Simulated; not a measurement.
Two free-standing sheets computed with an electronic-structure code: HfO₂ (2H monolayer, relaxed with r2SCAN, a = 3.096 Å); ZnO (honeycomb monolayer, relaxed with r2SCAN, a = 3.241 Å). Levels count from the vacuum; they are Kohn-Sham or hybrid levels of free sheets, without interface dipoles, strain from stacking or quasiparticle shifts. Computed values alone, no measurements; non-magnetic cells, some hypothetical.

```json
{"level": "PBE", "HfO2 valence top (eV)": "-8.13", "HfO2 conduction bottom (eV)": "-6.07", "ZnO valence top (eV)": "-5.06", "ZnO conduction bottom (eV)": "-3.40"}
{"level": "r2SCAN", "HfO2 valence top (eV)": "-8.55", "HfO2 conduction bottom (eV)": "-6.06", "ZnO valence top (eV)": "-5.20", "ZnO conduction bottom (eV)": "-3.15"}
{"level": "HSE06", "HfO2 valence top (eV)": "-9.38", "HfO2 conduction bottom (eV)": "-5.83", "ZnO valence top (eV)": "-6.00", "ZnO conduction bottom (eV)": "-2.69"}
{"level": "PBE0", "HfO2 valence top (eV)": "-9.79", "HfO2 conduction bottom (eV)": "-5.47", "ZnO valence top (eV)": "-6.40", "ZnO conduction bottom (eV)": "-2.36"}
```

Work out the band offsets of the pair with HSE06.
Valence offset: -6.00 − (-9.38) = 3.38 eV, with ZnO on top. Conduction offset: |-5.83 − (-2.69)| = 3.14 eV, with HfO₂ lower.

Which type of alignment is that, and where do carriers collect?
Type II: holes collect in ZnO and electrons in HfO₂, across an interlayer gap of -5.83 − (-6.00) = 0.17 eV. The levels disagree: PBE type III, r2SCAN type III, HSE06 type II, PBE0 type II.

What is the lattice mismatch?
(3.241 − 3.096)/3.096 = +4.7 %, so a stack forms a moiré pattern or strains both layers.

Do the edges of ZnO straddle the water redox levels at pH 0, −4.44 and −5.67 eV?
The conduction bottom, -2.69 eV, lies 1.75 eV above H⁺/H₂, and the valence top, -6.00 eV, 0.33 eV below O₂/H₂O: yes, before overpotentials and solvation.

Spin-orbit coupling is left out, which matters wherever the heavy atoms make up the band edges.

Where an edge lies off the special points, it is a point of the mesh or the k point where a search put PBE's edge or least direct gap, reused for the other functionals, whose own edges may lie a little apart; PBE's own value is read along its path and can be a few hundredths of an eV high.

The meshes of the hybrids are coarse, so their gaps aren't converged to the digits shown.

Wall times with 2 to 3 atoms in the input: PBE band structure (2 runs), 3.8 to 7.1 s each on 2 threads; r2SCAN relaxation (2 runs), 4.2 to 7.5 s each on one NVIDIA H100 GPU, with 2 threads; PBE relaxation (2 runs), 6.8 to 9 s each on one NVIDIA H100 GPU, with 2 threads; r2SCAN single point (2 runs), 6 to 11 s each on 2 threads; HSE06 single point (2 runs), 19 to 23 s each on one NVIDIA H100 GPU, with 2 threads; PBE0 single point (2 runs), 23 to 24 s each on one NVIDIA H100 GPU, with 2 threads. They ran on 2 threads of AMD EPYC 7R13 (Zen 3), plus one NVIDIA H100 GPU for 8 of the runs. Each time covers all that its run computed. The hosts were shared, and the program was a development build.
